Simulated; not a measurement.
Li started on a Si site in α-quartz SiO2, 72 atoms, charge −3

All numbers come from an electronic-structure code (PAW, plane waves, no spin–orbit coupling) at the single k point (¼, ¼, ¼) without its symmetry partners. The atoms were relaxed with PBEsol in a fixed cell; other functionals are single points on those atoms unless said otherwise. The valence top and gap of the host come from its small cell on a dense mesh, with the band extrema sought between the mesh points, lined up by the mean potential, PBEsol gap 5.72 eV, HSE06 gap 7.67 eV. The charge correction uses an assumed dielectric constant of 4.5.

Cell: a = 9.902 Å, b = 9.902 Å, c = 10.886 Å, α = 90.00°, β = 90.00°, γ = 120.00°.

Nearest atoms after relaxation, from the placed atom (for vacancies from the middle of the vacant sites): O at 1.88 Å, O at 1.88 Å, O at 1.91 Å, O at 1.91 Å, Si at 3.04 Å, Si at 3.04 Å, Si at 3.04 Å, Si at 3.04 Å.

Chemical potentials μ are those of reference phases of the elements at zero temperature by the same functional (the usual solids, diamond for C, grey Sn, and the molecules H2, N2, O2, F2, Cl2, Br2 and S8).

| functional | E(defect) − E(host) − Σ nμ + q·E_VBM (eV) | monopole (eV) | alignment (eV) | formation energy at E_F = VBM (eV) | moment (μB) | wall time, shared host |
| --- | --- | --- | --- | --- | --- | --- |
| PBEsol | 14.16 | 4.19 | 0.07 | 18.42 | 0 (no spin) | 2.7 min on 7 threads of Neoverse-V2 (relaxation) |
| HSE06 | 18.27 | 4.19 | 0.12 | 22.58 | 0 (no spin) | 5.6 min on 7 threads of Neoverse-V2 |

HSE06 one-electron levels near the gap (the ten most localised at most), from the host's valence top, not corrected for the charge's images:

```csv
level (eV),spin,filling,atoms sharing it,element of the atom with most weight
-0.04,both,2.00,7.9,O
0.14,both,2.00,6.4,O
1.28,both,2.00,5.5,O
1.40,both,2.00,6.5,O
1.43,both,2.00,6.2,O
1.54,both,2.00,4.8,O
1.70,both,2.00,4.6,O
1.84,both,2.00,5.8,O
1.87,both,2.00,5.6,O
2.00,both,2.00,5.1,O
```

All elements are taken at their own reference at once; growth conditions shift these energies, within the limits that competing phases set.

One k point and a cell of this size can leave errors of several tenths of an eV in such numbers.
